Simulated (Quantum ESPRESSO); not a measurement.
CuO:

```
CELL_PARAMETERS angstrom
2.55255 0.00000 0.00000
0.00000 2.55255 0.00000
0.00000 0.00000 2.55255
ATOMIC_POSITIONS crystal
Cu 0.00000 0.00000 0.00000
O 0.50000 0.50000 0.50000
```

Measurements of this composition are mostly on another form, of space group No. 15.

* Program: Quantum ESPRESSO 7.5
* Task: phonons
* Functional: vdW-DF2
* Potentials or basis: SSSP 1.3 efficiency PBE
* Cutoff: 748 eV
* Density cutoff: 5987 eV
* k mesh: 8 × 8 × 8, shifted
* Occupations: cold, width 0.2 eV
* Spin: no spin polarisation
* Mixing beta: 0.5
* Most SCF iterations: 120
* SCF threshold: 4e-10 Ry

At Γ the optical frequencies are 267 267 267 cm⁻¹, at a pressure of 37.5 GPa.

Question: How do the modes respond when the cell is scaled evenly, at fixed shape?

Answer: The highest mode has a Grüneisen parameter of 3.75 and moves by +3.3 cm⁻¹ per GPa. None of the listed modes softens on compression. The pressures give a bulk modulus of about 303 GPa.

Frequencies at 99 % and 101 % of the volume (pressures 40.6 and 34.6 GPa), ions relaxed:
| mode | 99 % (cm⁻¹) | 101 % (cm⁻¹) | Grüneisen parameter |
| --- | --- | --- | --- |
| 4 | 276.3 | 256.3 | 3.75 |
| 5 | 276.3 | 256.3 | 3.75 |
| 6 | 276.3 | 256.3 | 3.75 |

Modes are matched by their order; those that don't vary smoothly over the three volumes are left out.

Caveat: the mesh is thin for the phonons of a metal; the potentials were made for another functional, which shifts forces and pressure; the cell is more than 3 GPa from zero pressure, which shifts response properties; the pressure on the cell as given is tens of GPa; before the sum rule the acoustic modes lie tens of cm⁻¹ from zero, a sign that the density grid also shifts the optical modes; an odd number of electrons without spin polarisation forces a metal; a magnetic or distorted state may lie lower; the run has no spin polarisation.

Cost: the vdW-DF2 phonon run behind this took 12 min of wall time on one thread of Arm Neoverse V2. The host was shared with other jobs, which can slow a run.
